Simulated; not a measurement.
Theory: DFT PBE, scalar-relativistic, plane waves, PAW. Settings: cutoff 420 eV, Γ-centred meshes spaced at most about 0.3 Å⁻¹, and about 0.25 Å⁻¹ or finer for metals (2π included), Gaussian smearing. No spin polarisation.

Each guess is relaxed in cell and atoms at zero pressure, on a coarse mesh first where it starts far from rest and then on a converged one. The steps can't lower the symmetry of the start, but it can rise. Energies are static (0 K, no zero-point motion).

Two unrelaxed guesses for MoW4:

A.

Space group I4/m (No. 87). a = 6.511 Å, b = 6.511 Å, c = 4.118 Å, α = 90.00°, β = 90.00°, γ = 90.00°
| atom | site | symmetry | x | y | z |
| --- | --- | --- | --- | --- | --- |
| Mo | 2b | 4/m.. | 0.0000 | 0.0000 | 0.5000 |
| W | 8h | m.. | 0.2000 | 0.6000 | 0.5000 |

B.

Space group R-3m:H (No. 166). a = 2.912 Å, b = 2.912 Å, c = 35.665 Å, α = 90.00°, β = 90.00°, γ = 120.00°
```
atom  site  symmetry       x       y       z
  Mo    3a       -3m  0.0000  0.0000  0.0000
   W    6c        3m  0.3333  0.6667  0.8667
   W    6c        3m  0.6667  0.3333  0.7333
```

Question: Which guess leads to the lower structure, and by how much?

Answer: A ends lower, by 28 meV/atom. A: I4/m at 17.5 Å³/atom → I4/m at 16.4 Å³/atom; B: R-3m at 17.5 Å³/atom → R-3m at 16.5 Å³/atom. Counting all near atoms (those within 1.25 times the shortest distance at each site; a plus sign parts nearer from farther groups), the end of A has Mo 4+8, W 4+8 and the end of B has Mo 6+6, W 12. End of A. Conventional cell: a = 5.990 Å, c = 4.578 Å. Mo has 4 W at 2.67 Å and 8 W at 2.98 Å; around W lie 1 Mo at 2.67 Å, 3 W at 2.68–2.69 Å, 6 W at 2.96–2.97 Å and 2 Mo at 2.98 Å. End of B. Conventional cell: a = 3.001 Å, c = 31.744 Å. Mo has 6 W at 2.72 Å and 6 Mo at 3.00 Å; around W on its first site lie 6 W at 2.74–2.75 Å and 6 W at 3.00 Å; W on its second site is surrounded by 3 Mo at 2.72 Å, 3 W at 2.74 Å and 6 W at 3.00 Å.

Ends held by symmetry can be saddle points. Neither end is the lowest form computed: that has Mo and W ordered on bcc sites, space group I4/m (No. 87) and lies 0.38 eV/atom below the better end. Even the lowest of the cells shown lies +0.38 eV/atom against the elements. For metals, differences of a few meV/atom aren't resolved. These runs have no spin–orbit coupling, which can matter for W.

Some candidate types were left out of the draw beforehand, so a known form may be missing.
